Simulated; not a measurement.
**SnGe₅Te₆ (P-3m1) at 2 levels of theory**

One geometry, relaxed with PBE; plane waves with PAW potentials, scalar-relativistic. No spin polarisation. Gaps are the least over mesh and band path; pressure is positive in compression.

```yaml
crystal:
  lattice:
    - [4.29254, 0.00000, 0.00000]
    - [-2.14627, 3.71745, 0.00000]
    - [0.00000, 0.00000, 21.10204]
  atoms:
    - { symbol: Sn, position: [0.00000, 0.00000, 0.50000] }
    - { symbol: Ge, position: [0.33333, 0.66667, 0.83709] }
    - { symbol: Ge, position: [0.66667, 0.33333, 0.67437] }
    - { symbol: Ge, position: [0.33333, 0.66667, 0.32563] }
    - { symbol: Ge, position: [0.66667, 0.33333, 0.16291] }
    - { symbol: Ge, position: [0.00000, 0.00000, 0.00000] }
    - { symbol: Te, position: [0.00000, 0.00000, 0.75563] }
    - { symbol: Te, position: [0.33333, 0.66667, 0.59352] }
    - { symbol: Te, position: [0.66667, 0.33333, 0.40648] }
    - { symbol: Te, position: [0.00000, 0.00000, 0.24437] }
    - { symbol: Te, position: [0.33333, 0.66667, 0.08151] }
    - { symbol: Te, position: [0.66667, 0.33333, 0.91849] }
```

```json
{"level": "PBE", "cutoff (eV)": "420", "k mesh": "12×12×2", "gap (eV)": "0.24", "pressure (GPa)": "0.0"}
```

What comes out on the same cell with PBEsol?

```tsv
level	cutoff (eV)	k mesh	gap (eV)	pressure (GPa)
PBEsol	420	12×12×2	0.25	-2.7
```

Spin-orbit coupling matters for the bands of heavy elements and is left out.

It was reached by relaxing an invented guess, and it needn't be the stable form of this composition.

Wall times with 12 atoms in the input, where recorded: PBE single point, 10 min; PBEsol single point, 11 min; PBE cell relaxation, 13 min. They ran on one thread of Intel Xeon at 2.5 GHz (Skylake/Cascade Lake). Launch command: `dft run input.yaml --threads 1 --pin off --max-ram 2560MiB --backend cpu --events-out ev --progress --plain --runs-dir out`. The times give a sense of scale, and aren't a controlled comparison. The hosts were shared, and the program was a development build.
